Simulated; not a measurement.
Method: DFT PBE, scalar-relativistic, plane waves, PAW. All cells share a 420 eV cutoff and Γ-centred k meshes spaced at most about 0.3 Å⁻¹ (about 0.25 or finer for metals, 2π included). No spin polarisation.

Each guess is relaxed in cell and atoms at zero pressure, on a coarse mesh first where it starts far from rest and then on a converged one. The steps can't lower the symmetry of the start, but it can rise. Energies are static (0 K, no zero-point motion).

Two unrelaxed guesses for Si3W2:

A.

```
Si W
1.0
     2.57356   -2.75316    0.00000
     2.57356    2.75316    0.00000
     0.00000    0.00000    6.27713
Si W
3 2
Cartesian
  1.2868 1.3766 3.1386
  1.2868 -1.3766 3.1386
  0.0000 0.0000 3.1386
  1.2868 1.3766 0.0000
  1.2868 -1.3766 0.0000
```

B.

```
Si W
1.0
     4.11766    0.00000    0.00000
    -2.05883    3.56600    0.00000
     0.00000    0.00000    5.09113
Si W
3 2
Direct
  0.00000 0.00000 0.00000
  0.33333 0.66667 0.64394
  0.66667 0.33333 0.35606
  0.33333 0.66667 0.16642
  0.66667 0.33333 0.83358
```

Question: Do they relax into the same structure? If not, which is lower?

Answer: No. B ends lower, by 1.24 eV/atom. A: Cmmm at 17.8 Å³/atom → Cmmm at 19.4 Å³/atom; B: P-3m1 at 15.0 Å³/atom → P-3m1 at 16.6 Å³/atom. Counting Si atoms around W (those within 1.25 times the shortest such distance or 1.15 times the sum of covalent radii; a plus sign parts nearer from farther groups), the end of A has W 2 and the end of B has W 5+3. The end of A holds Si–Si nets (shortest 2.30 Å); in the end of B the shortest Si–Si distance is 2.75 Å, near bonding range too. End of A. Conventional cell: a = 5.219 Å, b = 7.599 Å, c = 4.888 Å. Si on a site of symmetry 2/m has 2 Si at 2.30 Å, 2 W at 2.44 Å and 2 Si at 2.61 Å; Si on a site of symmetry mmm is surrounded by 4 Si at 2.30 Å; W is surrounded by 2 Si at 2.44 Å and 2 W at 2.61 Å. End of B. Conventional cell: a = 4.362 Å, c = 5.024 Å. Si on a site of symmetry -3m is surrounded by 6 W at 2.58 Å and 6 Si at 3.19 Å; Si on a site of symmetry 3m is surrounded by 2 W at 2.51–2.52 Å, 3 Si at 2.75 Å, 3 W at 2.89 Å and 3 Si at 3.19 Å; W has 5 Si at 2.51–2.58 Å, 3 W at 2.75 Å and 3 Si at 2.89 Å.

Ends held by symmetry can be saddle points. Even the lowest of the cells shown lies +0.19 eV/atom against the elements. Spin–orbit coupling, which can matter for W, is left out. Some structure types and database cells were kept out of the candidates from the start, so a known form may be missing.
